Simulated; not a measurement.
# TlF: the cell at several levels of theory

An exercise on one series of results from a longer session: the logs are not shown, and one member is left open.

Program: an electronic-structure code. PAW datasets, plane waves, zero pressure. All values are calculated for a non-magnetic cell, which may be hypothetical.

## Starting point

This is the cell as the run starts from it, not yet at rest; its lengths are not the crystal's.

The symmetry is P6_3/mmc (No. 194, hexagonal); a = 3.128 Å, c = 3.910 Å in the conventional setting, 8.28 Å³ an atom. Tl has 5 F at 1.81–1.95 Å; F has 5 Tl at 1.81–1.95 Å.

Structure file:

Space group P6_3/mmc (No. 194). a = 3.128 Å, b = 3.128 Å, c = 3.910 Å, α = 90.00°, β = 90.00°, γ = 120.00°
```tsv
atom	site	symmetry	x	y	z
Tl	2c	-6m2	0.3333	0.6667	0.2500
F	2d	-6m2	0.6667	0.3333	0.2500
```

The first run:

File input.yaml:

```yaml
crystal:
  lattice:
    - [3.1280372702, 0.0, 0.0]
    - [-1.5640186351, 2.70895974, 0.0]
    - [0.0, 0.0, 3.9098388]
  atoms:
    - { symbol: Tl, position: [0.3333333333, 0.6666666667, 0.25] }
    - { symbol: Tl, position: [0.6666666667, 0.3333333333, 0.75] }
    - { symbol: F, position: [0.6666666667, 0.3333333333, 0.25] }
    - { symbol: F, position: [0.3333333333, 0.6666666667, 0.75] }
kpoints:
  mp_grid: { grid: [12, 12, 6] }
hamiltonian:
  xc: pbe
scf:
  occupations: { method: fermi_dirac, width: 0.02 }
relax:
  f_tol: 0.005
  cell: {}
```

Among the steps run: PBE: cell and atoms; r2SCAN: cell and atoms; Relaxation with PBEsol; Relaxation with LDA.

One of the session's tables, all rows but one given; the rest of the session is left out.

```
 level  a (Å)  c (Å)  volume (Å³/atom)
   PBE      ?      ?                 ?
r2SCAN  4.615  5.582            25.736
PBEsol  4.593  5.549            25.345
   LDA  4.490  5.423            23.664
```

Estimate the missing values for PBE.

**Answer.** a (Å): 4.702; c (Å): 5.726; volume (Å³/atom): 27.411. In the column «a (Å)» it is the highest.

The first relaxation changed the volume by +230.9 % from the start. The volume runs from LDA (least) to PBE (most), a spread of 15.8 %, or 5.0 % in length if all axes shared it alike. The meshes differ: PBE 12×12×6, r2SCAN 6×6×4, PBEsol 6×6×4, LDA 6×6×4.

Wall times with 4 atoms in the input: PBEsol relaxation, 10 s; LDA relaxation, 11 s; r2SCAN relaxation, 21 s; PBE relaxation, 95 s. They ran on 2 threads (processor not recorded). The times give a sense of scale, and aren't a controlled comparison. The program was a development build.
